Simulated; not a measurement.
Computed with an electronic-structure code, DFT PBE, scalar-relativistic, plane waves, PAW. Settings: cutoff 420 eV, Γ-centred meshes spaced at most about 0.3 Å⁻¹, and about 0.25 Å⁻¹ or finer for metals (2π included), Gaussian smearing. Spin is collinear.

Temperature and zero-point effects are left out.

Two forms of YbAg2F2 were relaxed alike.

1. (opposed moments near 0.4 μB on the magnetic atoms; signs in the order of the file + − 0 0 0 0 0 0 0 0)

```xyz
10
Lattice="3.9996 0.0000 0.0000 0.0000 3.9996 0.0000 0.0000 0.0000 12.5596" Properties=species:S:1:pos:R:3 pbc="T T T"
Yb    1.9998    1.9998    3.5772
Yb    1.9998    1.9998    9.8569
Ag    1.9998    0.0000    0.9502
Ag    0.0000    1.9998    0.9502
Ag    1.9998    0.0000    7.2300
Ag    0.0000    1.9998    7.2300
F     1.9998    0.0000    4.4221
F     0.0000    1.9998    4.4221
F     1.9998    0.0000   10.7019
F     0.0000    1.9998   10.7019
```

2. (parallel moments up to 0.2 μB)

```xyz
5
Lattice="3.5828 0.0000 0.0000 -1.7914 3.1028 0.0000 0.0000 0.0000 9.8368" Properties=species:S:1:pos:R:3 pbc="T T T"
Yb    0.0000    0.0000    0.0000
Ag    0.0000    2.0685    3.9894
Ag    1.7914    1.0343    5.8473
F     0.0000    2.0685    8.8661
F     1.7914    1.0343    0.9707
```

Question: Which is lower in energy, and by how much?

Answer: Cell 1 is lower, by 41 meV/atom. Cell 1 has space group P4mm (No. 99), 20.1 Å³/atom and no gap on its mesh; cell 2 has space group P-3m1 (No. 164), 21.9 Å³/atom and no gap. Counting F atoms around Ag and Yb (those within 1.25 times the shortest such distance or 1.15 times the sum of covalent radii, 1.27 where that leaves under three; a plus sign parts nearer from farther groups; the shortest distance is added where it exceeds 1.18 times the sum of covalent radii), cell 1 has Yb 4, Ag 1+1 from 2.8 Å and cell 2 has Yb 6, Ag 3 from 3.7 Å. Their magnetic states differ too, which can make part of the margin. Both come from invented guesses.

Weakly bound directions are ill-defined at this level, which has no dispersion term (P-3m1), and this can change margins and order among such cells. The 4f shell of Yb is treated without a Hubbard U. Another magnetic order may lie lower. Cells relaxed within their symmetry can be saddle points.
